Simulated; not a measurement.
HfTiO₄ on the sites of the anatase structure (relaxed group I-4m2) was relaxed with 3 functionals in a plane-wave code, cell and atoms free, the symmetry of the start kept (meshes: PBE 8×8×8, r2SCAN 8×8×8, PBEsol 8×8×8). No spin polarisation. The prototype was imposed, so other structures may be more stable.

The PBEsol result:
```
Ti Hf O
1.0
    -1.93997    1.93997    5.03018
     1.93997   -1.93997    5.03018
     1.93997    1.93997   -5.03018
Ti Hf O
1 1 4
Direct
  0.00000 0.00000 0.00000
  0.75000 0.25000 0.50000
  0.96323 0.46323 0.50000
  0.19536 0.19536 0.00000
  0.53677 0.03677 0.50000
  0.80464 0.80464 0.00000
```

The symmetry is I-4m2 (No. 119, tetragonal); a = 3.880 Å, c = 10.060 Å in the conventional setting, 12.62 Å³ an atom. Around Ti lie 6 O at 1.97 Å; around Hf lie 6 O at 2.02–2.15 Å; around O lie 2 Ti at 1.97 Å and 1 Hf at 2.15 Å; around O lie 1 Ti at 1.97 Å and 2 Hf at 2.02 Å.

(1) Order the functionals by the relaxed volume, smallest first.
A. r2SCAN
B. PBEsol
C. PBE

(2) What lattice does r2SCAN give?

(3) How does the cell change with PBE?

(4) Held at the r2SCAN cell, what mean stress does PBE find, and does its sign point to its own minimum?

Results:

(1) B (12.62 Å³/atom), A (12.70 Å³/atom), C (13.00 Å³/atom).

(2) a = 3.889 Å, c = 10.081 Å; the volume differs by +0.7 % from PBEsol's. Ti is surrounded by 6 O at 1.97–1.98 Å; Hf is surrounded by 6 O at 2.02–2.15 Å; O is surrounded by 2 Ti at 1.98 Å and 1 Hf at 2.15 Å (further sites aren't listed).

(3) a = 3.914 Å, c = 10.180 Å; the volume differs by +3.0 % from PBEsol's. Around Ti lie 6 O at 1.99 Å; around Hf lie 6 O at 2.04–2.16 Å; around O lie 2 Ti at 1.99 Å and 1 Hf at 2.16 Å (further sites aren't listed).

(4) Yes. PBE +4.55 GPa, and its relaxed volume is +2.3 % from r2SCAN's. Compression counts positive, so a positive stress asks for a larger cell.

Wall times with 6 atoms in the input: PBE band structure, 14 s; PBEsol relaxation, 27 s; PBE relaxation, 40 s; r2SCAN relaxation, 50 s. They ran on 4 threads of Arm Neoverse V2. Launch command: `dft run input.yaml --threads 4 --pin off --max-ram 6451MiB --backend cpu --events-out ev --progress --plain --runs-dir out`. The times give a sense of scale, and aren't a controlled comparison. The hosts were shared, and the program was a development build.
